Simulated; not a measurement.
**Al2InN3: from a guess to a relaxed structure**

These are results of an electronic-structure code, DFT PBE, scalar-relativistic, plane waves, PAW, not measurements. Cutoff 420 eV, Gaussian smearing, Γ-centred meshes. Cell and atoms relax first on a coarse mesh, the cell is then made exact in the group found at 0.06 to 0.08 Å, and last on a converged mesh; the steps can't lower the symmetry of their start. No spin polarisation.

The guess for Al2InN3 was proposed by analogy with related compounds (Cmc2_1, No. 36). Its size is a guess.

```yaml
crystal:
  lattice:
    - [5.07000, -2.92500, 0.00000]
    - [5.07000, 2.92500, 0.00000]
    - [0.00000, 0.00000, 5.42000]
  atoms:
    - { symbol: Al, position: [0.16660, 0.50000, 0.00000] }
    - { symbol: Al, position: [0.50000, 0.83340, 0.00000] }
    - { symbol: Al, position: [0.83340, 0.50000, 0.50000] }
    - { symbol: Al, position: [0.50000, 0.16660, 0.50000] }
    - { symbol: In, position: [0.83330, 0.16670, 0.00000] }
    - { symbol: In, position: [0.16670, 0.83330, 0.50000] }
    - { symbol: N, position: [0.83340, 0.50000, 0.88000] }
    - { symbol: N, position: [0.50000, 0.16660, 0.88000] }
    - { symbol: N, position: [0.16670, 0.83330, 0.88000] }
    - { symbol: N, position: [0.83330, 0.16670, 0.38000] }
    - { symbol: N, position: [0.16660, 0.50000, 0.38000] }
    - { symbol: N, position: [0.50000, 0.83340, 0.38000] }
```

Energies over the elements count from the elements' standard structures at the same level (N₂ as a molecule), with no fitted energy shifts.

**Question.** What does it relax into?

**Answer.** The symmetry stays Cmc2_1 (No. 36). The volume per atom shrinks by 9.2 %, from 13.4 to 12.2 Å³. The shortest distance goes from 2.06 Å (Al–N and In–N) to 1.90 Å (Al–N). Conventional cell: a = 9.834 Å, b = 5.655 Å, c = 5.250 Å. Al has 4 N at 1.90–1.92 Å; In has 4 N at 2.18–2.20 Å; N on a site of symmetry 1 is surrounded by 3 Al at 1.90–1.92 Å and 1 In at 2.18 Å; N on a site of symmetry m is surrounded by 2 Al at 1.91 Å and 2 In at 2.19–2.20 Å.

Space group Cmc2_1 (No. 36). a = 9.834 Å, b = 5.655 Å, c = 5.250 Å, α = 90.00°, β = 90.00°, γ = 90.00°
```csv
atom,site,symmetry,x,y,z
Al,8b,1,0.8284,0.6632,0.5004
In,4a,m..,0.0000,0.1779,0.4957
N,8b,1,0.6851,0.8515,0.3644
N,4a,m..,0.0000,0.7983,0.4147
```

**Question.** How does it come out in energy, and is it a metal?

**Answer.** The formation energy is −0.861 eV/atom and the gap on the 6×6×6 mesh of the 12-atom cell is 2.16 eV.

A negative formation energy is needed for stability but isn't enough: competing phases decide.

The last run used Gaussian smearing of 0.02 eV. Kohn–Sham gaps at this level usually fall short of measured ones. A later test with randomly moved atoms came back to the same energy, though modes that don't fit the test's cell weren't probed.

Timing: of two of the runs behind this (PBE cell relaxation; inputs of 12 atoms), the shorter took 60 s of wall time and the longer 2.9 min, on one thread of Intel Xeon at 2.5 GHz (Skylake/Cascade Lake). Launch command: `dft run input.yaml --threads 1 --pin off --max-ram 2560MiB --backend cpu --events-out ev --progress --plain --runs-dir out`. The hosts were shared, so the times are rough. The program was a development build.
